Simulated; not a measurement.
# BiSbS2, a known structure type with other elements, at an estimated volume

```xyz
16
Lattice="8.8911 0.0000 0.0000 0.0000 3.9868 0.0000 4.2883 0.0000 11.5372" Properties=species:S:1:pos:R:3 pbc="T T T"
Sb    7.7872    0.9608    7.0527
Sb    5.3922    2.9542    4.4845
Sb    5.4756    0.9807   10.2393
Sb    7.7038    2.9741    1.2979
S     5.8895    0.9927    1.3660
S     7.2899    2.9861   10.1712
Bi    3.2438    0.9477    7.4404
Bi    9.9356    2.9410    4.0969
S     7.5242    0.9608    4.5561
S     5.6552    2.9542    6.9812
Bi    9.7780    0.9967    9.9163
Bi    3.4014    2.9901    1.6210
S     3.5352    0.9768    4.5237
S     9.6442    2.9701    7.0135
S     0.9914    0.9648    1.2010
S    12.1880    2.9582   10.3362
```

Single point with r2SCAN, no spin polarisation. Cutoff 500 eV, PAW datasets, 4×8×3 Γ-centred k mesh, fermi-dirac filling (width 0.0629 eV).

(1) How is the charge shared?

(2) Is it stable against the elements?

(3) Is there a gap?

(4) Describe some of the short contacts.

Origin: a known structure type with other elements, at an estimated volume, so it need not be a known compound. Caveats: many states at the Fermi level without spin polarisation, so a magnetic state may lie lower.

Answers

(1) Bader charges in e: Bi +0.68, Sb +1.02, S -0.87 to -0.83. In the mean Sb gives up most and S takes most.

(2) 0.01 eV an atom against the elements' usual phases (free molecules for gases, crystals otherwise, with no correction for O₂ or N₂), too near zero to call. Relaxing would lower it.

(3) It is a metal, with about 8.3 states/eV a cell as the mean within 0.25 eV of the Fermi level, mostly Bi p (48 %), S p (23 %) and Sb p (18 %).

(4) Sb–S at 2.51 Å: least valence density 0.53 e/Å³ and ELF 0.53 there. Bi–S at 2.93 Å: least valence density 0.27 e/Å³ and ELF 0.36 there. Bi–Bi at 3.42 Å: least valence density 0.17 e/Å³ and ELF 0.46 there. Both are smooth PAW fields, read partly inside the augmentation spheres.

Time and hardware: the run behind this (16 atoms in its input) took 4.5 min (wall time) on one thread (processor not recorded). The program was a development build.
